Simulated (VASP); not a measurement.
A run of VASP 6.6.1 is set up as follows.

INCAR

```
PREC = Normal
ENCUT = 520
EDIFF = 1E-4
ISMEAR = 0
SIGMA = 0.15
LREAL = False
LASPH = True
NELM = 60
ALGO = Fast
ISIF = 3
LWAVE = False
LCHARG = False
GGA = PE
IBRION = 2
NSW = 24
EDIFFG = -0.08
```

File KPOINTS:

```
Automatic mesh
0
Gamma
  3 3 2
```

File POSCAR:

```
In2GaAs3
1.0
    4.7464078900      0.0000000000      0.0000000000
    0.0000000000      4.7464078900      0.0000000000
    0.0000000000      0.0000000000      7.1230440800
In Ga As
2 1 3
Direct
    0.5000000000      0.5000000000      0.1759076500
    0.5000000000      0.5000000000      0.8240923500
    0.0000000000      0.0000000000      0.5000000000
    0.5000000000      0.5000000000      0.5000000000
    0.0000000000      0.5000000000      0.0000000000
    0.5000000000      0.0000000000      0.0000000000
```

Potentials or basis: VASP PAW PBE potentials, release 64 (In_d, Ga_d, As).

Launch:

```sh
$ cat potpaw_PBE.64/In_d/POTCAR potpaw_PBE.64/Ga_d/POTCAR potpaw_PBE.64/As/POTCAR > POTCAR
$ mpirun -np 1 vasp_std > vasp.out
```

Task: What does it give for the space group after relaxing (to 0.05 Å)?

Result: P4/mmm (No. 123).

Task: Estimate the band gap on the k mesh.

Result: None (metal or under the smearing width).

Task: Estimate the relaxed cell.

Result: a = 3.902 Å, b = 3.902 Å, c = 10.500 Å, α = 90.00°, β = 90.00°, γ = 90.00°.

Forces on the atoms (eV/Å):
```
In   0.000  0.000 -0.071
In   0.000  0.000  0.071
Ga   0.000  0.000  0.000
As   0.000  0.000  0.000
As   0.000  0.000  0.000
As   0.000  0.000  0.000
```

Caveat: the k mesh is coarse (spacing up to 0.44 Å⁻¹), so the values aren't converged; the relaxation stopped at a loose force limit of 0.08 eV/Å, so its end isn't a converged minimum.

Time and hardware: the PBE cell relaxation behind this (6 atoms in its input) took 3.5 min of wall time on one MPI rank of AMD EPYC 9R45 (Zen 5). The host was shared, so the time is rough.
